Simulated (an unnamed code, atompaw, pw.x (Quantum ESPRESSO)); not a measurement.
**Nb (Z = 41): does the PAW (atompaw) potential hold in the solid?**

| Quantity | Value |
| --- | --- |
| Element | niobium |
| Generator | atompaw 4.2.0.5 |
| Type | PAW |
| Functional | LDA (PW92) |
| Relativity | scalar-relativistic |
| Frozen core | [Ar] 3d10 |
| Valence charge | 13 |
| Reference configuration | 4s2 4p6 4d4.5 5s0.5 5p0 |
| Partial waves | 4s (bound): rc 1.80 bohr; 5s (bound): rc 2.35 bohr; 4p (bound): rc 1.65 bohr; 5p (bound, empty): rc 2.35 bohr; 4d (bound): rc 2.20 bohr; 4d channel at 1.5 Ry: rc 2.20 bohr |
| Local potential | vpsmatchnc scheme with l = 3 at -0.5 Ry, radius 2.25 bohr |
| Core correction | smooth core density matched at 1.90 bohr |
| Augmentation charge | sinc compensation charge, radius 2.05 bohr; PAW radius 2.35 bohr; waves and projectors: custom polynom vanderbiltortho |

Crystal test: bcc Nb in pw.x 7.5, no spin, 14³ k-points, Fermi–Dirac smearing 0.01 Ry, cutoffs 55/550 Ry. The reference is all-electron LAPW (unnamed code) with the same functional, mesh and smearing; V0 and B0 come from Birch–Murnaghan fits to the pressures at five volumes. Errors are pseudo minus all-electron; Δ is the rms difference of the E(V) curves that follow from these fits, minima aligned, over ±6 % about the mean V0. Mesh and smearing are coarse, so the numbers serve the comparison and aren't converged zero-temperature values; the lattice is a test structure that the element need not adopt.

```tsv
V (Å³/atom)	P all-electron (GPa)	P pseudo (GPa)
16.348	10.04	9.71
16.778	4.51	4.22
17.208	-0.41	-0.68
17.638	-4.80	-5.05
18.068	-8.72	-8.96
```

All-electron: a0 = 3.250 Å (V0 = 17.17 Å³/atom), B0 = 187.3 GPa.

Pseudopotential: mean pressure error (GPa): -0.27; a0 (Å): 3.249; a0 error (%): -0.05; B0 error (%): +0.1; Δ (meV/atom): 1.0.

Problem. At the middle volume, how do free energy and pressure move when the wave cutoff is lowered (ecutrho held at 550 Ry)?

Solution.

```json
{"cutoff (Ry)": "25", "shift of F (meV/atom)": "+105.4", "shift of P (GPa)": "-3.26"}
{"cutoff (Ry)": "33", "shift of F (meV/atom)": "+52.2", "shift of P (GPa)": "-0.96"}
{"cutoff (Ry)": "44", "shift of F (meV/atom)": "+9.8", "shift of P (GPa)": "-0.58"}
```

The run at the middle volume (104 k-points, 8 iterations) took about 16 s on one core of a shared host (Intel(R) Xeon(R) Platinum 8488C, 192 threads, 744 GiB, load 89).
